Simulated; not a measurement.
## 4 guesses for VSeS₃ and where they end

These are results of DFT PBE, scalar-relativistic, plane waves, PAW, not measurements. Settings: cutoff 420 eV, Γ-centred meshes spaced at most about 0.3 Å⁻¹, and about 0.25 Å⁻¹ or finer for metals (2π included), Gaussian smearing. Collinear spin in cells that started with moments and kept them past the coarse steps, no spin elsewhere.

Each guess was relaxed in cell and atoms at zero pressure, within the symmetry of its start. These are static total energies at zero pressure. Coordination counts S or Se atoms around V (for each partner element, those within 1.25 times its shortest distance or 1.15 times the sum of covalent radii, where it is the nearest in units of that sum or under 1.3; a plus sign parts groups by distance over the sum of covalent radii; the shortest distance is added where it exceeds 1.18 times the sum of covalent radii).

```json
{"guess": "1", "made from": "TmBRh3 type", "start group": "Pm-3m", "V start (Å³/atom)": "22.0", "end group": "Pm-3m (cubic perovskite)", "V end (Å³/atom)": "21.2", "coordination at the end": "V 12 from 3.3 Å", "gap on mesh (eV)": "0", "largest moment (μB)": "3.0", "E over the lowest end (meV/atom)": "945"}
{"guess": "2", "made from": "BaSnO3 type", "start group": "Pm-3m", "V start (Å³/atom)": "18.3", "end group": "?", "V end (Å³/atom)": "?", "coordination at the end": "?", "gap on mesh (eV)": "?", "largest moment (μB)": "?", "E over the lowest end (meV/atom)": "?"}
{"guess": "3", "made from": "TiPbO3 type", "start group": "P4mm", "V start (Å³/atom)": "19.7", "end group": "P4mm", "V end (Å³/atom)": "25.5", "coordination at the end": "V 1+4", "gap on mesh (eV)": "0", "largest moment (μB)": "-", "E over the lowest end (meV/atom)": "0"}
{"guess": "4", "made from": "RbVCl3 type", "start group": "P6_3/mmc", "V start (Å³/atom)": "20.4", "end group": "P6_3/mmc (hexagonal perovskite (2H))", "V end (Å³/atom)": "19.3", "coordination at the end": "V 6", "gap on mesh (eV)": "0", "largest moment (μB)": "0.1", "E over the lowest end (meV/atom)": "248"}
```

Guess 2 as it starts:

```cif
data_structure
_symmetry_space_group_name_H-M 'Pm-3m'
_symmetry_Int_Tables_number 221
_cell_length_a 4.5051
_cell_length_b 4.5051
_cell_length_c 4.5051
_cell_angle_alpha 90.000
_cell_angle_beta 90.000
_cell_angle_gamma 90.000
_cell_volume 91.43
loop_
_atom_site_label
_atom_site_type_symbol
_atom_site_symmetry_multiplicity
_atom_site_Wyckoff_symbol
_atom_site_fract_x
_atom_site_fract_y
_atom_site_fract_z
_atom_site_occupancy
V1 V 1 a 0.00000 0.00000 0.00000 1
Se1 Se 1 b 0.50000 0.50000 0.50000 1
S1 S 3 d 0.50000 0.00000 0.00000 1
```

Problem. Fill in the missing row: what does this guess relax into, and where does it rank?

Solution. It ends in the cubic perovskite type, space group Pm-3m (No. 221), with a = 4.557 Å, 18.9 Å³/atom and no gap, without spin. It lies 0.35 eV/atom over the lowest end, above guess 4 and below guess 1. Counting S or Se atoms around V, this end has V 6 and the lowest (guess 3) has V 1+4.

```
CELL_PARAMETERS angstrom
4.55710 0.00000 0.00000
0.00000 4.55710 0.00000
0.00000 0.00000 4.55710
ATOMIC_POSITIONS crystal
V 0.00000 0.00000 0.00000
Se 0.50000 0.50000 0.50000
S 0.50000 0.00000 0.00000
S 0.00000 0.50000 0.00000
S 0.00000 0.00000 0.50000
```

The zero of energy is the elements' standard structures at the same level; no fitted shifts are applied.

Problem. Is the lowest end bound against the elements?

Solution. Yes: its formation energy is −0.20 eV/atom. A negative formation energy is needed for stability but isn't enough: competing phases decide.

No dispersion correction is applied, so the spacing and binding between layers, chains or molecules are poorly described (P4mm, P6_3/mmc), and this can change margins and order among such cells. In P4mm, Pm-3m at 18.9 Å³/atom an odd number of electrons in the primitive cell allows no gap without spin; a larger cell or a magnetic state could open one. No Hubbard U is applied to the 3d shell of V. The reference forms of S and Se are held partly by dispersion forces, which this level lacks. The magnetic state reached may not be the lowest. Trial moments died out on the coarse mesh in P4mm and Pm-3m; another magnetic start might hold. Cells relaxed within their symmetry can be saddle points. A lower structure may well exist outside this small set. Some candidate types were left out of the draw beforehand, so a known form may be missing.

Wall times, where recorded: PBE single point (2 runs, 5 atoms), 9.4 to 29 s each; PBE cell relaxation (4 runs, 5 to 10 atoms), 25 s to 10 min each. They ran on one thread of Arm Neoverse V1. Launch command: `dft run input.yaml --threads 1 --pin off --max-ram 2560MiB --backend cpu --events-out ev --progress --plain --runs-dir out`. Each time covers all that its run computed. The hosts were shared with other jobs. The program was a development build.
